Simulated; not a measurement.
Input

```yaml
crystal:
  lattice:
    - [14.0, 0.0, 0.0]
    - [0.0, 14.4, 0.0]
    - [0.0, 0.0, 14.8]
  atoms:
    - { symbol: Nb, position: [0.5, 0.5, 0.5], spin: 5.0 }
  symmetry: { detect: false, time_reversal: true }
hamiltonian:
  xc: pbesol
  pseudopotentials:
    kind: paw
    paw:
      Nb: "pseudopotentials/Nb.paw"
basis:
  ecutwfc: 420
  fft_grid_basis: typed
kpoints:
  mp_grid: { grid: [1, 1, 1], shift: [0, 0, 0] }
magnetization:
  spin_polarized: true
scf:
  occupations: { method: fermi_dirac, width: 0.01 }
```

and its output:

```
Warning: the record states the generating functional pbe (its physics header spells it `PBE`), which answers neither for hamiltonian.xc's functional nor for the pbesol family's — results may be inconsistent (PPs are generated against a specific XC)
Engine: dft, aarch64-unknown-linux-gnu
Pseudopotentials: kind: paw
Pseudopotential: Nb, paw, valence charge 13, recommended cutoff 420 eV (normal) 
Functional definition: PBEsol
  exchange = pbesol_x
  correlation = pbesol_c
Crystal: 1 atoms, lattice volume = 2983.680 Å³
Basis set: ecut = 420 eV, 58327 PW (Γ)
Bands: 13, of which v1, the nominal top of the filled ones, is band 7 counted from 1 (6 counted from 0)
Symmetry: 1 space group operations
k-points: 1
Non-local potential: Nb, projectors of the file, l = 0: 3, l = 1: 2, l = 2: 2, l = 3: 1
PAW form: soft (Blöchl's): semilocal exchange-correlation on the pseudo side does not see the compensation charge
PAW frozen core: Nb, regenerated for the run's functional, and the local potential with it (the file was generated under x = pbe(κ = 0.804, μ = 0.2195149727645171), c = pbe(β = 0.06672455060314922))
PAW one-centre angular grid: Nb, 590 points (default); XC on 64 Gauss nodes
Initial density: superposition of atomic densities (neutral atoms: chi_scale 0, normalization atom)
Starting moments: Σ|m| = 5 μB on 1 of 1 site
Initial wavefunctions: pseudopotential atomic-orbital guess
Functional: x = pbesol(κ = 0.804, μ = 0.12345679012345678), c = pbesol(β = 0.046)
iter 1 solved again at ethr=3.29e-4 eV; its pass at ethr=3.10e-3 eV (dr2=4.27e-2 eV) is discarded
SCF iter   1: F=—  HF=-4487.722648 eV  |F-HF|=—  |Δ(HF+E_count)|=         —  Δρ=5.99e-4 (↑5.99e-4 ↓4.73e-4)  dr2=4.59e-2  dr2_m=4.80e-3  M=5.000 μB ∫|m|=5.001 μB  β_m=0.30  ethr=3.29e-4  ⟨swp⟩=1.0  Hψ=205  notcnv=0
Mixer restart at iter 1: flushing history
spin=Collinear: Resta preconditioning applied to the charge; magnetization (m = ρ↑ − ρ↓) channel mixes plain (no charge-response kernel on spin).
SCF iter   2: F=—  HF=-4487.721497 eV  |F-HF|=—  |Δ(HF+E_count)|=   1.15e-3  Δρ=4.18e-4 (↑4.18e-4 ↓2.99e-4)  dr2=1.03e-2  dr2_m=2.88e-3  M=5.000 μB ∫|m|=5.001 μB  β_m=0.43  ethr=3.29e-4  ⟨swp⟩=2.5  Hψ=49  notcnv=0
SCF iter   3: F=—  HF=-4487.789331 eV  |F-HF|=—  |Δ(HF+E_count)|=         —  Δρ=2.79e-3 (↑2.79e-3 ↓1.29e-4)  dr2=7.58e-2  dr2_m=5.37e-2  M=5.000 μB ∫|m|=5.001 μB  β_m=1.00  ethr=7.91e-5  ⟨swp⟩=2.5  Hψ=52  notcnv=0  κ⁻¹=1.0e0(r=1)
SCF iter   4: F=—  HF=-4487.761139 eV  |F-HF|=—  |Δ(HF+E_count)|=   2.82e-2  Δρ=1.12e-4 (↑1.06e-4 ↓1.12e-4)  dr2=2.65e-4  dr2_m=2.26e-4  M=5.000 μB ∫|m|=5.001 μB  β_m=0.43  ethr=3.85e-4  ⟨swp⟩=2.5  Hψ=55  notcnv=0
SCF iter   5: F=—  HF=-4487.761686 eV  |F-HF|=—  |Δ(HF+E_count)|=   5.47e-4  Δρ=6.62e-5 (↑6.34e-5 ↓6.62e-5)  dr2=6.57e-5  dr2_m=8.75e-5  M=5.000 μB ∫|m|=5.001 μB  β_m=0.72  ethr=2.04e-6  ⟨swp⟩=3.5  Hψ=72  notcnv=0
SCF iter   6: F=—  HF=-4487.762072 eV  |F-HF|=—  |Δ(HF+E_count)|=   3.87e-4  Δρ=1.23e-5 (↑1.23e-5 ↓6.14e-6)  dr2=4.99e-6  dr2_m=1.27e-6  M=5.000 μB ∫|m|=5.001 μB  β_m=0.64  ethr=5.06e-7  ⟨swp⟩=3.5  Hψ=68  notcnv=0
SCF iter   7: F=—  HF=-4487.762083 eV  |F-HF|=—  |Δ(HF+E_count)|=   1.04e-5  Δρ=4.49e-6 (↑4.49e-6 ↓1.20e-6)  dr2=4.08e-7  dr2_m=1.64e-7  M=5.000 μB ∫|m|=5.001 μB  β_m=0.82  ethr=3.84e-8  ⟨swp⟩=2.5  Hψ=52  notcnv=0  defer=3
SCF iter   8: F=—  HF=-4487.762083 eV  |F-HF|=—  |Δ(HF+E_count)|=   7.13e-7  Δρ=3.39e-6 (↑3.39e-6 ↓3.57e-7)  dr2=2.06e-7  dr2_m=8.60e-8  M=5.000 μB ∫|m|=5.001 μB  β_m=0.91  ethr=3.14e-9  ⟨swp⟩=2.5  Hψ=45  notcnv=0  defer=3
SCF iter   9: F=—  HF=-4487.762084 eV  |F-HF|=—  |Δ(HF+E_count)|=   1.67e-7  Δρ=1.65e-6 (↑1.65e-6 ↓3.56e-7)  dr2=4.58e-8  dr2_m=2.10e-8  M=5.000 μB ∫|m|=5.001 μB  β_m=0.96  ethr=1.59e-9  ⟨swp⟩=2.0  Hψ=40  notcnv=0  defer=3
SCF iter  10: F=—  HF=-4487.762084 eV  |F-HF|=—  |Δ(HF+E_count)|=   8.84e-8  Δρ=4.95e-7 (↑4.95e-7 ↓1.95e-7)  dr2=2.00e-8  dr2_m=1.64e-9  M=5.000 μB ∫|m|=5.001 μB  β_m=0.80  ethr=3.52e-10  ⟨swp⟩=2.0  Hψ=41  notcnv=0  defer=3
SCF iter  11: F=-4487.762084 eV  HF=-4487.762084 eV  |F-HF|=2.01e-8  |Δ(HF+E_count)|=   1.65e-8  Δρ=2.23e-6 (↑2.23e-6 ↓2.82e-8)  dr2=9.44e-8  dr2_m=3.44e-8  M=5.000 μB ∫|m|=5.001 μB  ethr=1.54e-10  ⟨swp⟩=1.0  Hψ=70  notcnv=0
SCF 1 converged in 11 iterations: F = -4487.762084 eV  dr2 = 9.44e-8
iteration 11: the least curvature of the free energy that was read at this close is 0.001 (0.094 in the run's own bands): near zero (its residual is 0.002), and the free energy falls along no way that was tried (none was if the reading's last walks met no value under 0.05)
smearing (spin ↑): bands 8 to 9 share 1.000 electrons (bands counted from 0; each is filled to between 0.4998 and 0.5002 of a full level; at each k-point the levels lie within 1.7e-5 eV, against a smearing width of 0.0100 eV). The entropy term TS of this state is 0.0139 eV
SCF converged after 11 iterations
Magnetization: 5.0000 μB (9.0000 up, 4.0000 down)
Absolute magnetization: 5.0012 μB (∫|ρ↑−ρ↓|, with the PAW one-centre terms)
Spin contamination: 0.0007 ħ² per cell (⟨S²⟩ above its minimum at these occupations)
Per-site moments (μB) at R_I (Å): [(4.999814881873373, 5.775)]
Free energy (F): -4487.762084 eV
Harris-Foulkes:  -4487.762084 eV  (|F-HF|=2.01e-8)
Internal energy: -4487.748221 eV  (E = F + TS)
E sigma→0 (E₀):  -4487.755152 eV
Entropy (-TS):   -0.013863 eV (-13.863 meV/atom)
Fermi energy:    -3.450895 eV
--- Per-component energies (eV) ---
  E_band       = -335.767436
  E_kinetic    = 392.427901
  E_local      = -2621.636440  (includes V_loc(G=0)·N_el)
  E_nonlocal   = 129.664048
  E_hartree    = 1040.084497
  E_xc         = -168.500229
  E_vxc        = -204.650041  (∫ρ·V_xc dr)
  E_paw        = -3020.357394  (= ΣΔE_a)
  E_vpaw       = -111.742330  (= ΣTr[D̂ρ^β])
  E_aug_tail   = 0.000007  (compensation charges beyond the density's cutoff)
  E_ewald      = -239.619320
  E_core_change = 0.188709  (= ΣΔE_core)
  E_smearing   = -0.013863  (= −TS)
  E_closure    = -0.000000  (closes the sum)
  Σ components = -4487.762084   (vs F -4487.762084, Δ=0.00e0)
--- Band table (eV) ---
  k-point 0 ↑: bands = ["-58.4700", "-34.7415", "-34.7415", "-34.7415", "-4.3642", "-3.6280", "-3.6280", "-3.6279", "-3.4509", "-3.4509", "-1.1758", "-1.1745", "-1.1729"]
  k-point 0 ↓: bands = ["-56.6025", "-32.5906", "-32.5905", "-32.5904", "-1.7061", "-0.9942", "-0.9938", "-0.7268", "-0.7263", "-0.7262", "0.2275", "0.6968", "0.7236"]
```

Timing: the run behind this took 81 s of wall time on 2 threads (processor not recorded). The program was a development build.
